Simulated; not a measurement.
A free-standing Janus 2H monolayer of MoOS at its r2SCAN geometry, run at 3 levels of theory. Note: simulated data, non-magnetic, for a generated structure that need not be the stable one.

The HSE06 input:
```yaml
crystal:
  lattice:
    - [2.9908225305, 0.0, 0.0]
    - [-1.4954112653, 2.5901282897, 0.0]
    - [0.0, 0.0, 29.9523716032]
  atoms:
    - { symbol: Mo, position: [0.3333333333, 0.6666666667, 0.3058259066] }
    - { symbol: O, position: [0.6666666667, 0.3333333333, 0.3438353496] }
    - { symbol: S, position: [0.6666666667, 0.3333333333, 0.2517698678] }
  periodic: [true, true, false]
kpoints:
  mp_grid: { grid: [6, 6, 1] }
  band_path:
    path: [[0.0, 0.0, 0.0], [0.5, 0.0, 0.0], [0.3333333333, 0.3333333333, 0.0]]
    npoints: 1
hamiltonian:
  xc: hse06
scf:
  occupations: { method: fixed }
  n_extra_bands: 4
output:
  forces: true
  stress: true
  eigenvalues: true
```

Main results, then, where recorded, the levels near the gap in eV from the Fermi energy (columns number the bands from 0), one row a point of the path (Γ, M, K):
```
Crystal: 3 atoms, lattice volume = 232.029 Å³
Symmetry: 6 space group operations
Space group: P3m1 (ITA 156)
```
```
Basis set: ecut = 420 eV, 4409 PW (Γ)
Bands: 17, of which v1, the nominal top of the filled ones, is band 13 counted from 1 (12 counted from 0)
k-points: 7 of 36 (time reversal used)
Exchange kernel: α = 0.2500, screened, ω = 0.2079 Å⁻¹, Wigner–Seitz truncation, v(0) = 1042.5566 eV·Å³, q-mesh 6×6×1
hybrid outer 1: dexx = +1.169e-2 eV, tail = 1.75e-5 eV
hybrid outer 2: dexx = +2.951e-7 eV, tail = 9.55e-9 eV, Δε = 7.21e-4 eV, ΔF = 1.83e-2 eV/Å
hybrid outer 3: dexx = +4.006e-10 eV, tail = 2.62e-10 eV, Δε = 1.06e-4 eV, ΔF = 1.58e-4 eV/Å
Free energy (F): -6429.015509 eV
Fermi energy:    -6.333839 eV
--- Forces (eV/Å), atoms counted from 1 ---
  atom   1  Mo      0.00000      0.00000      0.03898
  atom   2  O       0.00000      0.00000    -0.41653
  atom   3  S       0.00000      0.00000      0.37758
--- 2D stress c σ (N/m, compression-positive) ---
       -2.784715       0.000000       0.000000
        0.000000      -2.784715       0.000000
        0.000000       0.000000       0.000000
  P = ½ c Tr σ = -2.7847 N/m
```
```tsv
band_10	band_11	band_12	band_13	band_14	band_15
-2.483	-2.483	0.000	2.900	2.900	3.501
-3.263	-2.473	-1.307	2.713	2.880	4.185
-4.405	-3.531	-1.103	1.622	3.694	4.285
```

HSE06 gives an indirect gap of 1.62 eV, from Γ to K; the least direct gap is 2.72 eV at K.

HSE06+SOC. Against the first input these blocks differ (the band path and keys that only write files left aside):
```yaml
scf:
  occupations: { method: fixed }
  n_extra_bands: 8
magnetization:
  noncollinear: true
  spin_orbit: true
output:
  eigenvalues: true
```

```
Basis set: ecut = 420 eV, 4409 PW (Γ)
Bands: 34, of which v1, the nominal top of the filled ones, is band 26 counted from 1 (25 counted from 0)
k-points: 7 of 36 (time reversal used)
Exchange kernel: α = 0.2500, screened, ω = 0.2079 Å⁻¹, Wigner–Seitz truncation, v(0) = 1042.5566 eV·Å³, q-mesh 6×6×1
hybrid outer 1: dexx = +1.158e-2 eV, tail = 4.04e-5 eV
hybrid outer 2: dexx = +4.595e-7 eV, tail = 1.60e-7 eV, Δε = 2.97e-3 eV
Free energy (F): -6427.978029 eV
Fermi energy:    -6.331553 eV
```
```tsv
band_20	band_21	band_22	band_23	band_24	band_25	band_26	band_27	band_28	band_29	band_30	band_31
-2.499	-2.499	-2.469	-2.469	0.000	0.000	2.895	2.895	2.896	2.896	3.482	3.482
-3.269	-3.269	-2.474	-2.474	-1.307	-1.307	2.690	2.690	2.897	2.897	4.191	4.191
-4.425	-4.385	-3.546	-3.522	-1.190	-1.015	1.610	1.627	3.662	3.718	4.198	4.387
```

HSE06+SOC gives an indirect gap of 1.61 eV, from Γ to K; the least direct gap is 2.63 eV at K.

Hartree-Fock. Against the first input these blocks differ (the band path and keys that only write files left aside):
```yaml
hamiltonian:
  xc: hf
```

```
Basis set: ecut = 420 eV, 4409 PW (Γ)
Bands: 17, of which v1, the nominal top of the filled ones, is band 13 counted from 1 (12 counted from 0)
k-points: 7 of 36 (time reversal used)
hybrid outer 1: dexx = +1.034e0 eV, tail = 5.00e-3 eV
hybrid outer 2: dexx = +5.041e-4 eV, tail = 4.02e-5 eV, Δε = 3.31e-2 eV, ΔF = 3.09e-1 eV/Å
hybrid outer 3: dexx = +1.992e-5 eV, tail = 1.16e-6 eV, Δε = 7.20e-3 eV, ΔF = 1.33e-2 eV/Å
hybrid outer 4: dexx = +5.762e-8 eV, tail = 1.52e-8 eV, Δε = 3.00e-4 eV, ΔF = 5.47e-4 eV/Å
hybrid outer 5: dexx = +1.338e-9 eV, tail = 9.28e-10 eV, Δε = 8.59e-5 eV, ΔF = 1.87e-4 eV/Å
Free energy (F): -6350.920689 eV
Fermi energy:    -9.028649 eV
--- Forces (eV/Å), atoms counted from 1 ---
  atom   1  Mo      0.00000      0.00000      0.34166
  atom   2  O       0.00000      0.00000    -1.23643
  atom   3  S       0.00000      0.00000      0.89476
--- 2D stress c σ (N/m, compression-positive) ---
       -1.484266       0.000000       0.000000
        0.000000      -1.484266       0.000000
        0.000000       0.000000       0.000000
  P = ½ c Tr σ = -1.4843 N/m
```
```tsv
band_10	band_11	band_12	band_13	band_14	band_15
-2.678	-2.678	0.000	7.903	8.767	9.304
-4.305	-2.916	-1.380	8.546	8.988	10.804
-5.696	-4.672	-0.346	6.471	10.161	10.873
```

The Hartree-Fock gap is indirect, 6.47 eV (Γ to K), below the direct gap of 6.82 eV at K. The mean in-plane stress at these positions is -1.5 N/m, compression counted positive. The stress of a hybrid is loosely converged here.

Totals of different functionals, or with and without spin-orbit coupling, can't be compared.

Only the levels marked +SOC include spin-orbit coupling.

The meshes of the hybrids are coarse, so their gaps aren't converged to the digits shown.

Timing: 6 timed runs behind this (inputs of 3 atoms) took 9.1 s to 4.5 min of wall time each (median 51 s), on 4 threads of Intel Xeon Platinum 8259CL (Skylake/Cascade Lake). Among them: r2SCAN relaxation, 38 s; HSE06 single point, 65 s. Launch command: `dft run input.yaml --threads 4 --pin off --max-ram 5529MiB --backend cpu --events-out ev --progress --plain --runs-dir out`. This isn't a like-for-like benchmark. The hosts were shared, and the program was a development build.
